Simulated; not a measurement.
## Structure search for Lu3Pt2

Computed with DFT PBE, scalar-relativistic, plane waves, PAW. Settings: cutoff 420 eV, Γ-centred meshes spaced at most about 0.3 Å⁻¹, and about 0.25 Å⁻¹ or finer for metals (2π included), Gaussian smearing. No spin polarisation.

Formation energies are uncorrected and refer to the elements' standard structures at the same level.

These are static total energies at zero pressure. The comparison covers the computed candidates alone. These runs have no spin–orbit coupling, which can matter for Pt.

Invented guesses were relaxed alike, and ends that match in structure were merged. ΔE counts from the first row. Coordination counts all near atoms (those within 1.25 times the shortest distance at each site; a plus sign parts nearer from farther groups; a slash parts the counts of unlike sites). The ends were matched against large subsets of the Crystallography Open Database and the Materials Project, so a missing match doesn't prove that a structure is unreported.

```tsv
#	reached from	type and space group	atoms	Å³/atom	coordination	ΔE (meV/atom)	gap on mesh (eV)	in databases
1	Ga3Pt2 type (P-3m1)	P-3m1 (No. 164)	5	23.4	Lu 5+6/6+6, Pt 8+3	0	0.00	no match
2	Co3Ge2 type (P-6m2)	P-6m2 (No. 187)	5	24.9	Lu 3/10, Pt 3/6+2	443	0.00	no match
3	random cell	P6/mmm (No. 191)	5	34.8	Lu 4, Pt 6	465	0.00	no match
4	Br2Cl3 type (R-3m)	R-3m (No. 166)	5	26.8	Lu 2+4, Pt 5	880	0.00	no match
```

The lowest: Space group P-3m1 (No. 164), trigonal, a = 4.785 Å, c = 5.911 Å. Around Lu on a site of symmetry -3m lie 6 Pt at 2.95 Å and 6 Lu at 3.40 Å; Lu on a site of symmetry 3m has 5 Pt at 2.89–3.03 Å and 6 Lu at 3.38–3.40 Å; Pt is surrounded by 8 Lu at 2.89–3.03 Å and 3 Pt at 3.46 Å. Its energy over the elements is −1.07 eV/atom. It lies below the elements, which doesn't yet make it stable against other compounds or structures. An observed structure of this formula, if there is one, may be missing.

```cif
data_structure
_symmetry_space_group_name_H-M 'P 1'
_symmetry_Int_Tables_number 1
_cell_length_a 4.7849
_cell_length_b 4.7849
_cell_length_c 5.9114
_cell_angle_alpha 90.000
_cell_angle_beta 90.000
_cell_angle_gamma 120.000
_cell_volume 117.21
loop_
_atom_site_label
_atom_site_type_symbol
_atom_site_fract_x
_atom_site_fract_y
_atom_site_fract_z
_atom_site_occupancy
Lu1 Lu 0.00000 0.00000 0.00000 1
Lu2 Lu 0.33333 0.66667 0.66402 1
Lu3 Lu 0.66667 0.33333 0.33598 1
Pt1 Pt 0.33333 0.66667 0.17582 1
Pt2 Pt 0.66667 0.33333 0.82418 1
```

The second: Space group P-6m2 (No. 187), hexagonal, a = 4.467 Å, c = 7.198 Å. Lu on a site of symmetry 3m has 3 Pt at 3.01 Å, 1 Lu at 3.09 Å, 3 Lu at 3.30 Å, 3 Pt at 3.30 Å and 1 Lu at 4.11 Å; Lu on a site of symmetry -6m2 has 3 Pt at 2.58 Å, 6 Lu at 3.30 Å and 2 Pt at 3.60 Å; around Pt on its first site lie 6 Lu at 3.01 Å and 2 Lu at 3.60 Å; Pt on its second site has 3 Lu at 2.58 Å and 6 Lu at 3.30 Å. Counting all near atoms, the first has Lu 5+6/6+6, Pt 8+3 and the second has Lu 3/10, Pt 3/6+2. Cells relaxed within their symmetry can be saddle points.

```
Lu Pt
1.0
     4.46718    0.00000    0.00000
    -2.23359    3.86869    0.00000
     0.00000    0.00000    7.19834
Lu Pt
3 2
Direct
  0.66667 0.33333 0.21485
  0.66667 0.33333 0.78515
  0.00000 0.00000 0.50000
  0.00000 0.00000 0.00000
  0.33333 0.66667 0.50000
```

Some types were kept out of the candidates beforehand, so the set may lack a known form.
